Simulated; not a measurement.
# Bands, cutoff and cost in G0W0 for AlN (4H polytype) (P6_3mc)

Wanted: a G0W0 gap for AlN (4H polytype) (P6_3mc) that is converged in bands and cutoff, or an estimate of the limit.

Program: an electronic-structure code. Level of theory: G0W0 on PBE, plane waves, PAW; PAW set soft_1. Results are calculated unless marked as measured.

## Step 1: The starting structure

The structure is hexagonal, space group P6_3mc (No. 186). The conventional cell has a = 3.120 Å, b = 3.120 Å, c = 10.110 Å, α = 90.00°, β = 90.00°, γ = 120.00°. Nearest to Al lie 4 N at 1.90 to 1.92 Å. Nearest to Al lie 4 N at 1.90 to 1.91 Å. Nearest to N lie 4 Al at 1.91 to 1.92 Å. N has 4 Al at 1.90 Å nearest. Farther neighbours and most contacts between anions are not listed.

As a file:

```xyz
8
Lattice="3.1202 0.0000 0.0000 -1.5601 2.7022 0.0000 0.0000 0.0000 10.1102" Properties=species:S:1:pos:R:3 pbc="T T T"
Al    0.0000    0.0000   -0.0126
Al    0.0000    1.8015    2.5258
Al    0.0000    0.0000    5.0425
Al    1.5601    0.9007    7.5809
N     0.0000    0.0000    1.9029
N     0.0000    1.8015    4.4304
N     0.0000    0.0000    6.9580
N     1.5601    0.9007    9.4855
```

The structure was relaxed with PBE. The runs that relaxed it are not among those shown.

## Step 2: 41 empty bands, screening to 36 eV

G0W0 replaces the xc potential by the self-energy, built once from these orbitals. Only a window of levels is corrected, while the sums run over the empty bands that the input names. This step takes PAW set soft_1 files.

input.yaml reads:

```yaml
crystal:
  lattice:
    - [3.1202290047, 0.0, 0.0]
    - [-1.5601145023, 2.7021975837, 0.0]
    - [0.0, 0.0, 10.1102215084]
  atoms:
    - { symbol: Al, position: [0.0, 0.0, -0.0012500118] }
    - { symbol: Al, position: [0.3333333333, 0.6666666667, 0.2498254965] }
    - { symbol: Al, position: [0.0, 0.0, 0.4987499882] }
    - { symbol: Al, position: [0.6666666667, 0.3333333333, 0.7498254965] }
    - { symbol: "N", position: [0.0, 0.0, 0.1882176634] }
    - { symbol: "N", position: [0.3333333333, 0.6666666667, 0.4382068519] }
    - { symbol: "N", position: [0.0, 0.0, 0.6882176634] }
    - { symbol: "N", position: [0.6666666667, 0.3333333333, 0.9382068519] }
kpoints:
  mp_grid: { grid: [6, 6, 2] }
hamiltonian:
  xc: pbe
  pseudopotentials: { kind: paw, paw: { folder: soft_1 } }
scf:
  occupations: { method: fixed }
gw:
  n_empty_bands: 41
  ecut_chi: 36
  qp_bands: [v2, c2]
  qp_kpoints: band_edges
  screening: { model: contour_deformation }
```

Command:

```
$ dft run input.yaml --threads 4 --pin off --max-ram 17510MiB --backend cpu --events-out ev --progress --plain --runs-dir out
```

Numbers of over 12 decimals in the logs are rounded to 6 here.

Log:

```text
Engine: dft, aarch64-unknown-linux-gnu
Pseudopotentials: kind: paw
Pseudopotential: Al, paw, valence charge 3, recommended cutoff 420 eV (normal), soft_1/Al.paw
Pseudopotential: N, paw, valence charge 5, recommended cutoff 420 eV (normal), soft_1/N.paw
Functional definition: PBE
  parameter kappa = 0.804
  parameter beta = 0.066725
  exchange = pbe_x(kappa = kappa, mu = beta*pi^2/3)
  correlation = pbe_c(beta = beta)
Crystal: 8 atoms, lattice volume = 85.244 Å³
Basis set: ecut = 420 eV, 1653 PW (Γ)
Bands: 24, of which v1, the nominal top of the filled ones, is band 16 counted from 1 (15 counted from 0)
Symmetry: 12 space group operations
Space group: P63mc (ITA 186), of the structure as read, at distance tolerance 4.4e-5 Å
k-points: 14 of 72
Non-local potential: Al, projectors of the file, l = 0: 2, l = 1: 2, l = 2: 1
Non-local potential: N, projectors of the file, l = 0: 2, l = 1: 2, l = 2: 1
PAW form: soft (Blöchl's): semilocal exchange-correlation on the pseudo side does not see the compensation charge
PAW one-centre angular grid: Al, 110 points (default); XC on 64 Gauss nodes
PAW one-centre angular grid: N, 110 points (default); XC on 64 Gauss nodes
Initial density: superposition of atomic densities (chi_scale 0.1, normalization cell, long waves kept (reshape's long-wave potential 0.00 eV rms))
Initial wavefunctions: pseudopotential atomic-orbital guess
Functional: x = pbe(κ = 0.804, μ = 0.219515), c = pbe(β = 0.066725)
SCF iter   1: F=—  HF=-3702.560461 eV  |F-HF|=—  |Δ(HF+E_count)|=         —  Δρ=1.35e-1  dr2=1.93e1  ethr=3.10e-3  ⟨swp⟩=4.4  Hψ=1397  notcnv=0  defer=82
preconditioner: auto → none  [insulator: Δε(μ)=5.254 eV  Ē_g=14.145 eV  n_scr=6 (ndim 8)  ℏωp=22.8 eV  f_vac=0.000  ε∞_Penn≈3.6]
SCF iter   2: F=—  HF=-3697.833567 eV  |F-HF|=—  |Δ(HF+E_count)|=    4.73e0  Δρ=7.73e-2  dr2=3.09e0  ethr=3.10e-3  ⟨swp⟩=3.1  Hψ=872  notcnv=0  defer=78
SCF iter   3: F=—  HF=-3696.970677 eV  |F-HF|=—  |Δ(HF+E_count)|=   8.63e-1  Δρ=2.31e-2  dr2=2.32e-1  ethr=3.10e-3  ⟨swp⟩=2.0  Hψ=695  notcnv=0  defer=78
SCF iter   4: F=—  HF=-3696.946061 eV  |F-HF|=—  |Δ(HF+E_count)|=   2.46e-2  Δρ=1.62e-3  dr2=1.51e-3  ethr=7.26e-4  ⟨swp⟩=2.0  Hψ=320  notcnv=0  defer=84
SCF iter   5: F=—  HF=-3696.945678 eV  |F-HF|=—  |Δ(HF+E_count)|=   3.84e-4  Δρ=8.25e-4  dr2=2.99e-4  ethr=4.72e-6  ⟨swp⟩=2.0  Hψ=504  notcnv=0  defer=84
SCF iter   6: F=—  HF=-3696.945605 eV  |F-HF|=—  |Δ(HF+E_count)|=   7.26e-5  Δρ=3.09e-4  dr2=2.98e-5  ethr=9.34e-7  ⟨swp⟩=2.1  Hψ=463  notcnv=0  defer=79
SCF iter   7: F=—  HF=-3696.945617 eV  |F-HF|=—  |Δ(HF+E_count)|=   1.22e-5  Δρ=6.58e-5  dr2=5.84e-6  ethr=9.30e-8  ⟨swp⟩=2.0  Hψ=504  notcnv=0  defer=46
SCF iter   8: F=—  HF=-3696.945617 eV  |F-HF|=—  |Δ(HF+E_count)|=   5.74e-7  Δρ=1.64e-5  dr2=1.03e-7  ethr=1.83e-8  ⟨swp⟩=2.0  Hψ=450  notcnv=0  defer=46
SCF iter   9: F=-3696.945617 eV  HF=-3696.945617 eV  |F-HF|=6.95e-10  |Δ(HF+E_count)|=   1.21e-7  Δρ=2.30e-6  dr2=3.13e-9  ethr=3.13e-10  ⟨swp⟩=9.5  Hψ=1484  notcnv=0
SCF 1 converged in 9 iterations: F = -3696.945617 eV  dr2 = 3.13e-9
  greatest PAW one-centre occupation: 0.788 electrons in one spin orbital (limit 2), on the N atom at site 7 (counted from 0), in its partial waves of l = 0
NSCF: frozen V_eff on 14 k-points
G₀W₀ screening: q 1/14
[... further progress lines ...]
SCF converged after 9 iterations
Free energy (F): -3696.945617 eV
Harris-Foulkes:  -3696.945617 eV  (|F-HF|=6.95e-10)
Internal energy: -3696.945617 eV  (E = F + TS)
E sigma→0 (E₀):  -3696.945617 eV
Fermi energy:    6.816689 eV
--- Per-component energies (eV) ---
  E_band       = 55.213223
  E_kinetic    = 623.252455
  E_local      = -846.945539  (includes V_loc(G=0)·N_el)
  E_nonlocal   = 177.770837
  E_hartree    = 311.835636
  E_xc         = -395.199664
  E_vxc        = -426.643726  (∫ρ·V_xc dr)
  E_paw        = -2390.999557  (= ΣΔE_a)
  E_vpaw       = -95.895380  (= ΣTr[D̂ρ^β])
  E_aug_tail   = 0.003493  (compensation charges beyond the density's cutoff)
  E_ewald      = -1176.663278
  E_smearing   = -0.000000  (= −TS)
  E_closure    = 0.000000  (closes the sum)
  Σ components = -3696.945617   (vs F -3696.945617, Δ=0.00e0)
--- Band table (eV; the first three rows and the last of 14) ---
  k-point 0: bands = [... 12 lower, 6.4740, 6.7284, 6.7284, 6.8167, 10.8232, 12.9699, 13.2506, 13.6774, ... 4 higher]
  k-point 1: bands = [... 12 lower, 6.6431, 6.6431, 6.6431, 6.6431, 11.7815, 11.7815, 13.6575, 13.6575, ... 4 higher]
  k-point 2: bands = [... 12 lower, 6.1682, 6.2058, 6.6530, 6.6760, 12.1379, 13.3229, 13.6612, 14.7705, ... 4 higher]
  k-point 13: bands = [... 12 lower, 5.4161, 5.4161, 5.5604, 5.5604, 12.4155, 12.4155, 14.3742, 14.3742, ... 4 higher]
--- G₀W₀: contour deformation, 5 samples at zero and on the imaginary axis and 1 off it, 72 q-points, 41 empty bands' worth ---
  eigenvalues of the whole cell's RPA ε∞ on this k-mesh (on a slab, of 1 + 4πα/V) = 4.4455, 4.4455, 4.5202; static W/v taken at q = 0 is 0.223889
  bands read: the sum over 57 bands ends inside a degenerate multiplet in 7 slots, whose members it reads at an even weight; the widest, k=1: bands 57 to 58 (counted from 1) at 1/2 each
  gw.qp_kpoints: band_edges: 11 of 14 stored k-points solved, in 1 pass; an edge of the gap read off the rows below is read off those points alone
    valence top: of the k-points left out ik 11 came nearest to being solved in a further pass, in band 15 (counted from 1, as in the quasiparticle table): it holds the edge there only if its correction is more favourable than any solved in that band by at least 0.840 eV; those differ by 0.271 eV
    conduction bottom: of the k-points left out ik 10 came nearest to being solved in a further pass, in band 17 (counted from 1, as in the quasiparticle table): it holds the edge there only if its correction is more favourable than any solved in that band by at least 1.046 eV; those differ by 0.429 eV
    ik  band        ε_KS         Σx   Σc(E_QP)       V_xc       Z   E_QP_lin       E_QP  E_QP is
     0    15      6.7284   -21.6336     3.9166   -17.6203  0.7933     6.6317     6.6318  root
     0    16      6.8167   -21.6190     3.8726   -17.6671  0.7938     6.7374     6.7375  root
     0    17     10.8232    -9.8066    -3.4905   -14.3866  0.8272    11.9218    11.9127  root
     0    18     12.9699    -9.4407    -3.7588   -14.6281  0.8164    14.4186    14.3985  root
     1    15      6.6431   -21.6340     3.9395   -17.5806  0.7926     6.5290     6.5292  root
     1    16      6.6431   -21.6340     3.9395   -17.5806  0.7926     6.5290     6.5292  root
     1    17     11.7815   -10.2032    -3.4416   -14.9244  0.8209    13.0747    13.0610  root
     1    18     11.7815   -10.2032    -3.4416   -14.9244  0.8209    13.0747    13.0610  root
     2    15      6.6530   -21.7082     3.9480   -17.6538  0.7926     6.5465     6.5467  root
     2    16      6.6760   -21.6046     3.9078   -17.5901  0.7928     6.5691     6.5693  root
     2    17     12.1379   -10.1814    -3.4792   -15.0043  0.8188    13.4974    13.4817  root
     2    18     13.3229    -8.5025    -3.7873   -13.7241  0.8133    14.7790    14.7571  root
     3    15      6.5100   -21.6380     3.9689   -17.5318  0.7917     6.3726     6.3728  root
     3    16      6.5100   -21.6380     3.9689   -17.5318  0.7917     6.3726     6.3728  root
     3    17     12.5986    -9.7946    -3.5695   -14.7662  0.8163    14.0192    14.0008  root
     3    18     12.5986    -9.7946    -3.5695   -14.7662  0.8163    14.0192    14.0008  root
     4    15      6.2297   -21.3798     3.9668   -17.2209  0.7900     6.0372     6.0375  root
     4    16      6.3924   -21.6766     4.0021   -17.5180  0.7908     6.2356     6.2360  root
     4    17     11.8284    -6.3934    -3.5754   -11.0750  0.8283    12.9450    12.9346  root
     4    18     12.1665    -6.6271    -3.6064   -11.4009  0.8275    13.3457    13.3339  root
     5    15      6.1839   -21.5476     4.0253   -17.3218  0.7894     5.9831     5.9835  root
     5    16      6.1839   -21.5476     4.0253   -17.3218  0.7894     5.9831     5.9835  root
     5    17     12.1188    -6.6560    -3.5913   -11.4109  0.8262    13.2942    13.2823  root
     5    18     12.1188    -6.6560    -3.5913   -11.4109  0.8262    13.2942    13.2823  root
[...]
9    15      6.3401   -21.5648     3.9801   -17.4133  0.7906     6.1685     6.1688  root
     9    16      6.3401   -21.5648     3.9801   -17.4133  0.7906     6.1685     6.1688  root
     9    17     13.1771    -7.8610    -3.7429   -12.9899  0.8152    14.5832    14.5631  root
     9    18     13.1771    -7.8610    -3.7429   -12.9899  0.8152    14.5832    14.5631  root
    12    15      5.3508   -20.7830     4.0468   -16.3686  0.7844     4.9815     4.9831  root
    12    16      6.0732   -21.5876     4.0220   -17.3619  0.7885     5.8691     5.8696  root
    12    17     12.6575    -6.2573    -3.6181   -11.0925  0.8229    13.8886    13.8746  root
    12    18     12.6575    -6.2573    -3.6181   -11.0925  0.8229    13.8886    13.8746  root
```

It took 12 s on 4 threads of Arm Neoverse V1, shared host; peak memory 0.37 GiB.

In the SCF lines HF is the Harris–Foulkes energy and dr2 the Hartree energy of the density residual, in eV; the loop may stop once dr2 is under the threshold and the program's other checks hold. Hψ counts applications of the Hamiltonian.

Numbers from this step:

```
bands summed                                 : 57
RPA ε∞ on this mesh (eigenvalues)            : 4.446, 4.446, 4.520
plane waves in the screening matrix          : 51
q-points in the mesh                         : 72
G0W0 gap on the mesh                         : 5.065 eV
k of the valence top                         : 0, 0, 0
k of the conduction bottom                   : 0, -0.5, 0
starting gap on the mesh                     : 4.007 eV
Z at the valence top                         : 0.7938
Z at the conduction bottom                   : 0.8338
least direct G0W0 gap on the computed points : 5.175 eV
```

The gap on the mesh goes from 4.01 eV to 5.06 eV, a correction of +1.06 eV. Between the two edge states, bare exchange in place of the xc potential would open the gap by 8.37 eV, and correlation takes back 7.32 eV.

## Step 3: 118 empty bands, screening to 72 eV

Another rung: the empty bands reach about as high as the screening cutoff, so the two stay in balance.

input.yaml: that of step 2 with these lines changed.

```diff
@@ -22,4 +22,4 @@
 gw:
-  n_empty_bands: 41
-  ecut_chi: 36
+  n_empty_bands: 118
+  ecut_chi: 72
   qp_bands: [v2, c2]
```

Log:

```text
[...]
Crystal: 8 atoms, lattice volume = 85.244 Å³
Basis set: ecut = 420 eV, 1653 PW (Γ)
Bands: 24, of which v1, the nominal top of the filled ones, is band 16 counted from 1 (15 counted from 0)
Symmetry: 12 space group operations
[...]
k-points: 14 of 72
[...]
SCF iter   1: F=—  HF=-3702.560461 eV  |F-HF|=—  |Δ(HF+E_count)|=         —  Δρ=1.35e-1  dr2=1.93e1  ethr=3.10e-3  ⟨swp⟩=4.4  Hψ=1397  notcnv=0  defer=82
[...]
SCF iter   9: F=-3696.945617 eV  HF=-3696.945617 eV  |F-HF|=6.95e-10  |Δ(HF+E_count)|=   1.21e-7  Δρ=2.30e-6  dr2=3.13e-9  ethr=3.13e-10  ⟨swp⟩=9.5  Hψ=1484  notcnv=0
SCF 1 converged in 9 iterations: F = -3696.945617 eV  dr2 = 3.13e-9
[...]
NSCF: frozen V_eff on 14 k-points
G₀W₀ screening: q 1/14
[... further progress lines ...]
SCF converged after 9 iterations
Free energy (F): -3696.945617 eV
[...]
Internal energy: -3696.945617 eV  (E = F + TS)
E sigma→0 (E₀):  -3696.945617 eV
Fermi energy:    6.816689 eV
[...]
--- Band table (eV; the first three rows and the last of 14) ---
  k-point 0: bands = [... 12 lower, 6.4740, 6.7284, 6.7284, 6.8167, 10.8232, 12.9699, 13.2506, 13.6774, ... 4 higher]
  k-point 1: bands = [... 12 lower, 6.6431, 6.6431, 6.6431, 6.6431, 11.7815, 11.7815, 13.6575, 13.6575, ... 4 higher]
  k-point 2: bands = [... 12 lower, 6.1682, 6.2058, 6.6530, 6.6760, 12.1379, 13.3229, 13.6612, 14.7705, ... 4 higher]
  k-point 13: bands = [... 12 lower, 5.4161, 5.4161, 5.5604, 5.5604, 12.4155, 12.4155, 14.3742, 14.3742, ... 4 higher]
[...]
0    15      6.7284   -21.6336     3.5575   -17.6203  0.7838     6.2707     6.2727  root
     0    16      6.8167   -21.6190     3.5151   -17.6671  0.7840     6.3782     6.3800  root
     0    17     10.8232    -9.8066    -3.6828   -14.3866  0.8187    11.7262    11.7204  root
     0    18     12.9699    -9.4407    -4.0860   -14.6281  0.8077    14.0825    14.0713  root
     1    15      6.6431   -21.6340     3.5809   -17.5806  0.7833     6.1684     6.1705  root
     1    16      6.6431   -21.6340     3.5809   -17.5806  0.7833     6.1684     6.1705  root
     1    17     11.7815   -10.2032    -3.7056   -14.9244  0.8118    12.8051    12.7971  root
     1    18     11.7815   -10.2032    -3.7056   -14.9244  0.8118    12.8051    12.7971  root
[...]
12    15      5.3508   -20.7830     3.7100   -16.3686  0.7776     4.6407     4.6464  root
    12    16      6.0732   -21.5876     3.6665   -17.3619  0.7801     5.5108     5.5141  root
    12    17     12.6575    -6.2573    -4.0361   -11.0925  0.8167    13.4623    13.4566  root
    12    18     12.6575    -6.2573    -4.0361   -11.0925  0.8167    13.4623    13.4566  root
```

Run time: 60 s. Hardware: 4 threads; peak memory 0.59 GiB; 86 s of CPU time.

Numbers from this step:

| Item | Value |
| --- | --- |
| bands summed | 134 |
| RPA ε∞ on this mesh (eigenvalues) | 4.417, 4.417, 4.513 |
| plane waves in the screening matrix | 109 |
| q-points in the mesh | 72 |
| G0W0 gap on the mesh | 5.073 eV |
| k of the valence top | 0, 0, 0 |
| k of the conduction bottom | 0, -0.5, 0 |
| starting gap on the mesh | 4.007 eV |
| Z at the valence top | 0.7840 |
| Z at the conduction bottom | 0.8291 |
| least direct G0W0 gap on the computed points | 5.340 eV |

Against the run with 6×6×2 mesh, 41 empty bands, screening to 36 eV, PAW set soft_1 files, the gap moves by +0.008 eV.

## Step 4: 254 empty bands, screening to 120 eV

input.yaml: that of step 3 with these lines changed.

```diff
@@ -22,4 +22,4 @@
 gw:
-  n_empty_bands: 118
-  ecut_chi: 72
+  n_empty_bands: 254
+  ecut_chi: 120.0
   qp_bands: [v2, c2]
```

Log:

```text
[...]
Crystal: 8 atoms, lattice volume = 85.244 Å³
Basis set: ecut = 420 eV, 1653 PW (Γ)
Bands: 24, of which v1, the nominal top of the filled ones, is band 16 counted from 1 (15 counted from 0)
Symmetry: 12 space group operations
[...]
k-points: 14 of 72
[...]
1    18     11.7815   -10.2032    -3.8799   -14.9244  0.8079    12.6280    12.6227  root
[...]
12    15      5.3508   -20.7830     3.4309   -16.3686  0.7739     4.3558     4.3672  root
    12    16      6.0732   -21.5876     3.3521   -17.3619  0.7757     5.1915     5.1997  root
    12    17     12.6575    -6.2573    -4.2074   -11.0925  0.8157    13.2887    13.2853  root
    12    18     12.6575    -6.2573    -4.2074   -11.0925  0.8157    13.2887    13.2853  root
[key lines of the parts left out:]
SCF converged after 9 iterations
Free energy (F): -3696.945617 eV
Fermi energy:    6.816689 eV
```

Elapsed: 86 s, on 4 threads; peak memory 1.2 GiB; 5.6 min of CPU time.

Numbers from this step:

```yaml
bands_summed: 270
rpa_eps_infinity_on_this_mesh_eigenvalues: 4.347, 4.347, 4.421
plane_waves_in_the_screening_matrix: 265
g0w0_gap_on_the_mesh: 5.296 eV
k_of_the_valence_top: 0, 0, 0
k_of_the_conduction_bottom: 0, -0.5, 0
starting_gap_on_the_mesh: 4.007 eV
least_direct_g0w0_gap_on_the_computed_points: 5.560 eV
```

Against the run with 6×6×2 mesh, 118 empty bands, screening to 72 eV, PAW set soft_1 files, the gap moves by +0.22 eV.

(Part 1 of 2 ends here.)

[Paths, hosts, dates, memory and timing lines, banners, echoed tables and standing remarks are left out of the program output.]

[Logs are printed without paths, hosts, clocks, repeated set-up lines and the standing remarks that a program may print on its own settings, such as how far it seeks lower states.]

[Runs of the session that timed out or met a known fault of the program may be left out.]

[Cells called generated may have been cut or substituted from an entry of the Crystallography Open Database or the Materials Project.]

[Hosts, paths, dates, database ids (printed as entryN), source tags and the programs' standing remarks are cut or masked in the printed files.]
